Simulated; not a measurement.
Theory: DFT PBE, scalar-relativistic, plane waves, PAW. Settings: cutoff 420 eV, Γ-centred meshes spaced at most about 0.3 Å⁻¹, and about 0.25 Å⁻¹ or finer for metals (2π included), Gaussian smearing. No spin polarisation.

Temperature and zero-point effects are left out.

Compare these two cells of HfNbSe₄, each relaxed at this level.

A.

```yaml
crystal:
  lattice:
    - [5.49669, 0.00000, 0.00000]
    - [-2.74834, 4.76027, 0.00000]
    - [0.00000, 0.00000, 4.84255]
  atoms:
    - { symbol: Hf, position: [0.00000, 0.00000, 0.00000] }
    - { symbol: Nb, position: [0.33333, 0.66667, 0.00000] }
    - { symbol: Se, position: [0.66667, 0.33333, 0.00000] }
    - { symbol: Se, position: [0.00967, 0.50483, 0.50000] }
    - { symbol: Se, position: [0.49517, 0.50483, 0.50000] }
    - { symbol: Se, position: [0.49517, 0.99033, 0.50000] }
```

B.

```yaml
crystal:
  lattice:
    - [4.75326, 0.00000, 0.00000]
    - [-2.37663, 4.11645, 0.00000]
    - [0.00000, 0.00000, 8.02196]
  atoms:
    - { symbol: Hf, position: [0.00000, 0.00000, 0.05989] }
    - { symbol: Nb, position: [0.00000, 0.00000, 0.69122] }
    - { symbol: Se, position: [0.33333, 0.66667, 0.69737] }
    - { symbol: Se, position: [0.66667, 0.33333, 0.69737] }
    - { symbol: Se, position: [0.33333, 0.66667, 0.14689] }
    - { symbol: Se, position: [0.66667, 0.33333, 0.14689] }
```

Problem. Which would you expect to be lower, and how large is the difference?

Solution. B is lower, by 0.57 eV/atom. A has space group P-6m2 (No. 187), 21.1 Å³/atom and no gap on its mesh; B has space group P6mm (No. 183), 26.2 Å³/atom and no gap. Counting Se atoms around Hf and Nb (those within 1.25 times the shortest such distance or 1.15 times the sum of covalent radii; a plus sign parts nearer from farther groups), A has Hf 3+12, Nb 6+3 and B has Hf 6, Nb 6. In A, around Hf lie 3 Nb at 3.17 Å, 3 Se at 3.17 Å and 12 Se at 3.66 Å; Nb is surrounded by 6 Se at 2.87 Å, 3 Se at 3.17 Å and 3 Hf at 3.17 Å; around Se on a site of symmetry -6m2 lie 6 Se at 2.92 Å, 3 Nb at 3.17 Å and 3 Hf at 3.17 Å; 1 more site not described. In B, Hf is surrounded by 6 Se at 2.83 Å and 1 Nb at 2.96 Å; Nb is surrounded by 6 Se at 2.74 Å and 1 Hf at 2.96 Å; Se on its first site has 3 Se at 2.74 Å and 3 Nb at 2.74 Å; 1 more site not described. Both come from invented guesses. The lowest form computed isn't among them: it has Hf and Nb ordered on fluorite sites, space group P4/mmm (No. 123), 22.7 Å³/atom and lies 0.55 eV/atom below the best shown.

No dispersion correction is applied, so the spacing and binding between layers, chains or molecules are poorly described (P6mm), and this can change margins and order among such cells. Spin–orbit coupling, which can matter for Hf, is left out. In P-6m2, P6mm an odd number of electrons in the primitive cell allows no gap without spin; a larger cell or a magnetic state could open one. A magnetic state wasn't ruled out in cells without spin, among them P-6m2, P6mm. Cells relaxed within their symmetry can be saddle points. Some structure types and database cells were kept out of the candidates from the start, so a known form may be missing.
